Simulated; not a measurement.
# Calculated 91Zr nuclear quadrupole resonance for ZrO2 under strain

Cell: a refined structure from the COD, relaxed with PBE at fixed cell and then changed (z compressed by 3 %, ions relaxed).

```cif
data_structure
_symmetry_space_group_name_H-M 'P 1'
_symmetry_Int_Tables_number 1
_cell_length_a 3.5961
_cell_length_b 3.5961
_cell_length_c 5.0217
_cell_angle_alpha 90.000
_cell_angle_beta 90.000
_cell_angle_gamma 90.000
_cell_volume 64.94
loop_
_atom_site_label
_atom_site_type_symbol
_atom_site_fract_x
_atom_site_fract_y
_atom_site_fract_z
_atom_site_occupancy
Zr1 Zr 0.00000 0.00000 0.00000 1
Zr2 Zr 0.50000 0.50000 0.50000 1
O3 O 0.00000 0.50000 0.21163 1
O4 O 0.00000 0.50000 0.71163 1
O5 O 0.50000 0.00000 0.28837 1
O6 O 0.50000 0.00000 0.78837 1
```

Atoms are numbered from 1 in the order listed; like atoms form one site, named after its first atom.

The numbers come from a DFT calculation (PBE, plane waves and PAW, scalar-relativistic, 420 eV cutoff, Γ-centred 8×8×6 k-points, Fermi–Dirac smearing 0.02 eV).

91Zr: I = 5/2, Q = -176.0 mb (year-2017 value). Static lattice, zero field.

Task: The simulated lines lie at 2.81, 5.63 MHz. What are |C_Q|, η and |V_zz| at Zr?

Result: For I = 5/2 and η = 0 the lines are 3|C_Q|/20 and twice that; η pulls their ratio below 2. Here |C_Q| = 18.8 MHz, η = 0.00 and |V_zz| = 4.41 × 10²¹ V/m². The calculation gives V_zz positive; the lines don't show the sign. The site has 8 O at 2.09–2.31 Å.

An axis of threefold or higher order runs through Zr, so V_zz lies along it and η is zero.

Without spin–orbit coupling (the program notes it for Zr) the gradients can shift by some per cent, and by up to a factor of two, as the program warns. At this changed cell the PBE pressure is 11 GPa.

The relaxation (4 steps) took 11 s of wall time (11 s of CPU time) and 0.51 GiB at its peak, on 1 thread of Intel Xeon 6975P-C (Granite Rapids) (x86_64; 16 cores open to the job, memory cap 3.0 GiB, no GPU), a shared host with a load of 0.6 a core.
